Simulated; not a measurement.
H₃OF under strain — ¹⁷O NMR of the central transition

Cell: a computed structure from the Materials Project (it need not be an observed phase), relaxed with PBE at fixed cell and then changed (equal xy, yz and zx engineering shear strains of -4 %).

```
H O F
1.0
     5.89214   -0.11784   -0.11784
    -0.08342    4.17123   -0.08342
    -0.12205   -0.12205    6.10260
H O F
12 4 4
Direct
  0.80216 0.25000 0.54110
  0.19784 0.75000 0.45890
  0.30216 0.25000 0.95890
  0.69784 0.75000 0.04110
  0.10129 0.54582 0.24086
  0.89871 0.04582 0.75914
  0.60129 0.95418 0.25914
  0.39871 0.45418 0.74086
  0.60129 0.54582 0.25914
  0.39871 0.04582 0.74086
  0.10129 0.95418 0.24086
  0.89871 0.45418 0.75914
  0.57754 0.75000 0.16521
  0.42246 0.25000 0.83479
  0.07754 0.75000 0.33479
  0.92246 0.25000 0.66521
  0.63438 0.25000 0.37340
  0.36562 0.75000 0.62660
  0.13438 0.25000 0.12660
  0.86562 0.75000 0.87340
```

Sites (sets of like atoms) are named by element and the number of their first atom in this list.

All values are calculated (DFT, PBE, plane waves and PAW, scalar-relativistic, 420 eV cutoff, Γ-centred 4×5×4 k-points, Fermi–Dirac smearing 0.02 eV), not measured.

¹⁷O has I = 5/2 and Q = -25.58 mb (Pyykkö 2018); at 18.8 T its Larmor frequency is ν₀ = 108.6 MHz. Only the quadrupole interaction is simulated: positions count from each site's isotropic chemical shift, and J coupling is left out, as are shift anisotropy and dipolar coupling, which fast spinning averages.

(1) Give C_Q, η, the quadrupolar product P_Q = |C_Q|(1 + η²/3)^½, the second-order isotropic shift and the breadth of the pattern (fast magic-angle spinning) for each O site.

## Answers

(1) 

| site | first shell | C_Q (MHz) | η | P_Q (MHz) | δ_QIS (ppm) | breadth (kHz) |
| --- | --- | --- | --- | --- | --- | --- |
| O13 | 3 H at 1.01–1.06 Å | 7.38 | 0.08 | 7.39 | -27.8 | 6.61 |
| O15 | 3 H at 1.02–1.05 Å | 7.03 | 0.15 | 7.05 | -25.3 | 6.14 |

δ_QIS = −(ν_Q²/30ν₀²)[I(I+1) − 3/4](1 + η²/3) × 10⁶ ppm with ν_Q = 3|C_Q|/[2I(2I−1)]; it falls as 1/B₀² in ppm, and the breadth as 1/B₀ in kHz.

At O13 and O15 V_zz stands upright on the plane through its three neighbours (within 2°) in each case.

The atoms aren't relaxed in the changed cell (largest force 1.8 eV/Å).

The run took 12 s of wall time (12 s of CPU time) and 0.58 GiB at its peak, on 1 thread of Intel Xeon 6975P-C (Granite Rapids) (x86_64; 2 cores open to the job, memory cap 2.5 GiB, no GPU), a shared host with a load of 0.4 a core.
